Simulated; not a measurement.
**Calculated 14N nuclear quadrupole resonance for Mo2N under strain**

Cell: a structure deposited in the COD, relaxed with PBE at fixed cell and then changed (z compressed by 3 %, ions relaxed).

```cif
data_structure
_symmetry_space_group_name_H-M 'P 1'
_symmetry_Int_Tables_number 1
_cell_length_a 4.8861
_cell_length_b 4.8861
_cell_length_c 4.8861
_cell_angle_alpha 129.092
_cell_angle_beta 129.092
_cell_angle_gamma 74.863
_cell_volume 68.44
loop_
_atom_site_label
_atom_site_type_symbol
_atom_site_fract_x
_atom_site_fract_y
_atom_site_fract_z
_atom_site_occupancy
Mo1 Mo 0.26479 0.26479 0.00000 1
Mo2 Mo 0.01479 0.51479 0.50000 1
Mo3 Mo 0.48521 0.98521 0.50000 1
Mo4 Mo 0.73521 0.73521 0.00000 1
N5 N 0.00000 0.00000 0.00000 1
N6 N 0.75000 0.25000 0.50000 1
```

Atoms are numbered from 1 in the order listed; like atoms form one site, named after its first atom.

Computed with an electronic-structure code: DFT, PBE, plane waves and PAW, scalar-relativistic, 420 eV cutoff, Γ-centred 16×16×16 k-points, Fermi–Dirac smearing 0.05 eV.

14N: I = 1, Q = 20.44 mb (year-2017 value). Static lattice, zero field.

(1) At which frequencies do the 14N NQR lines lie?

## Answers

(1) For I = 1 the lines are ν± = (3/4)|C_Q|(1 ± η/3) and ν₀ = |C_Q|η/2.

| site | atoms | V_zz (10²¹ V/m²) | C_Q (MHz) | η | line frequencies (MHz) |
| --- | --- | --- | --- | --- | --- |
| N | 5, 6 | 0.97 | 0.479 | 0.00 | 0.360 |

An axis of threefold or higher order runs through N, so V_zz lies along it and η is zero.

With no gap above 0.1 eV, as in a metal, the gradients can converge slowly in k. Without spin–orbit coupling (the program notes it for Mo) the gradients can shift by some per cent, and by up to a factor of two, as the program warns. At this changed cell the PBE pressure is 20 GPa.

Timing: the run behind this (6 atoms in its input) needed 1.9 min on one thread of Intel Xeon 6975P-C (Granite Rapids), with a peak memory of 1.1 GiB. The command was `dft run input.yaml --threads 1 --pin off --max-ram 3072MiB --backend cpu --events-out ev --progress --plain --runs-dir out`. The host was shared, and the program was a development build.
